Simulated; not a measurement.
## Kick test of a cell of GePt3

The cell was found from a structure generator's guess, not taken from experiment.

Computed with DFT PBE, scalar-relativistic, plane waves, PAW. Settings: cutoff 420 eV, Γ-centred mesh 12×12×12 on the computed 4-atom cell, Gaussian smearing of 0.10 eV; no spin polarisation.

The cell below (4 atoms, space group P-6m2 (No. 187)) is relaxed within its symmetry.

```xyz
4
Lattice="5.4463 0.0000 0.0000 -2.7232 4.7166 0.0000 0.0000 0.0000 3.6359" Properties=species:S:1:pos:R:3 pbc="T T T"
Ge    0.0000    3.1444    0.0000
Pt    1.4207    2.3242    1.8180
Pt    2.7232    0.0683    1.8180
Pt    4.0256    2.3242    1.8180
```

For the test a repeat of it with 8 atoms (edges 3.64, 5.45, 9.43 Å) was strained at random (σ = 1.5 % a component), the atoms were moved at random (σ = 0.10 Å), and all was relaxed again on a coarse 6×4×4 mesh (in the run’s order of axes) with 0.20 eV smearing, with no symmetry imposed.

These runs have no spin–orbit coupling, which can matter for Pt.

Question: Does it come back?

Answer: It doesn't return. The energy falls by 23 meV/atom on that mesh, the volume changes by -3.9 %, and the end has space group P-6 (No. 174) at a loose tolerance. Relaxed again on a 12×12×12 mesh with 0.10 eV smearing, the new structure lies 25 meV/atom below the first (mesh in the axes of the run's cell; the cell below is made exact in the group named). Space group P-6 (No. 174), hexagonal, a = 5.311 Å, c = 3.693 Å. Ge has 6 Pt at 2.46 Å; Pt is surrounded by 2 Ge at 2.46 Å, 2 Pt at 2.60 Å and 2 Pt at 2.82 Å.

```cif
data_structure
_symmetry_space_group_name_H-M 'P-6'
_symmetry_Int_Tables_number 174
_cell_length_a 5.3108
_cell_length_b 5.3108
_cell_length_c 3.6930
_cell_angle_alpha 90.000
_cell_angle_beta 90.000
_cell_angle_gamma 120.000
_cell_volume 90.21
loop_
_atom_site_label
_atom_site_type_symbol
_atom_site_symmetry_multiplicity
_atom_site_Wyckoff_symbol
_atom_site_fract_x
_atom_site_fract_y
_atom_site_fract_z
_atom_site_occupancy
Ge1 Ge 1 b 0.00000 0.00000 0.50000 1
Pt1 Pt 3 j 0.34732 0.23100 0.00000 1
```

Wall time of the runs, where recorded: PBE single point (8 atoms), 7.9 s; PBE cell relaxation (3 runs, 4 to 8 atoms), 45 s to 2.6 min each. They ran on 4 threads of AMD EPYC 7R43 (Zen 3). Launch command: `dft run input.yaml --threads 4 --pin off --max-ram 8192MiB --backend cpu --events-out ev --progress --plain --runs-dir out`. Each time covers all that its run computed. The hosts were shared with other jobs. The program was a development build.
